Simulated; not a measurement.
## PH3O4: ¹⁷O NMR of the central transition

Cell: a structure deposited in the COD, ions relaxed with PBE at fixed cell.

Space group P2_1/c (No. 14); a = 5.7572, b = 4.8310, c = 11.5740 Å, β = 95.27°.

```
site  Wyckoff  site symmetry       x       y       z
  H1       4e              1  0.4829  0.6351  0.1772
  H5       4e              1  0.8649  0.4912  0.1716
  H9       4e              1  0.2781  0.9302  0.0532
   P       4e              1  0.2093  0.3130  0.1420
 O17       4e              1  0.2828  0.1854  0.2598
 O21       4e              1  0.3256  0.6042  0.1281
 O25       4e              1  0.9406  0.3529  0.1196
 O29       4e              1  0.2806  0.1322  0.0381
```

One atom of each set is listed.

Computed with an electronic-structure code: DFT, r2SCAN, plane waves and PAW, scalar-relativistic, 500 eV cutoff, Γ-centred 4×4×2 k-points, Fermi–Dirac smearing 0.02 eV.

¹⁷O has I = 5/2 and Q = -25.58 mb (Pyykkö 2018); at 9.4 T its Larmor frequency is ν₀ = 54.3 MHz. Only the quadrupole interaction is simulated: positions count from each site's isotropic chemical shift, and shift anisotropy, dipolar and J coupling are left out.

Question: What does the ¹⁷O spectrum (static powder) show for each site?

Answer: 

```json
{"site": "O17", "first shell": "1 P at 1.52 Å; also 2 H at 1.49–1.54 Å", "C_Q (MHz)": "-5.69", "η": "0.42", "P_Q (MHz)": "5.86", "δ_QIS (ppm)": "-70.0", "breadth (kHz)": "25.7"}
{"site": "O21", "first shell": "1 H at 1.03 Å, 1 P at 1.57 Å; also 1 H at 1.81 Å", "C_Q (MHz)": "-7.06", "η": "0.88", "P_Q (MHz)": "7.91", "δ_QIS (ppm)": "-127", "breadth (kHz)": "51.7"}
{"site": "O25", "first shell": "1 H at 1.02 Å, 1 P at 1.56 Å, angle 117°", "C_Q (MHz)": "-7.27", "η": "0.75", "P_Q (MHz)": "7.92", "δ_QIS (ppm)": "-128", "breadth (kHz)": "51.1"}
{"site": "O29", "first shell": "1 H at 0.99 Å, 1 P at 1.57 Å, angle 114°", "C_Q (MHz)": "-7.94", "η": "0.81", "P_Q (MHz)": "8.75", "δ_QIS (ppm)": "-156", "breadth (kHz)": "62.9"}
```

δ_QIS = −(ν_Q²/30ν₀²)[I(I+1) − 3/4](1 + η²/3) × 10⁶ ppm with ν_Q = 3|C_Q|/[2I(2I−1)]; it falls as 1/B₀² in ppm, and the breadth as 1/B₀ in kHz.

At O17 V_zz points along its bond to P (within 2°). At O25 V_zz runs parallel to the line that joins its two neighbours (within 4°).

The largest force is 0.7 eV/Å, so the atoms aren't at the calculated equilibrium and relaxing them would move these values.

The run behind this (32 atoms in its input) took 99 s of wall time on one thread of Arm Neoverse V2, with a peak memory of 1.4 GiB. Command: `dft run input.yaml --threads 1 --pin off --max-ram 3072MiB --backend cpu --events-out ev --progress --plain --runs-dir out`. The host was shared, so the time is rough. The program was a development build.
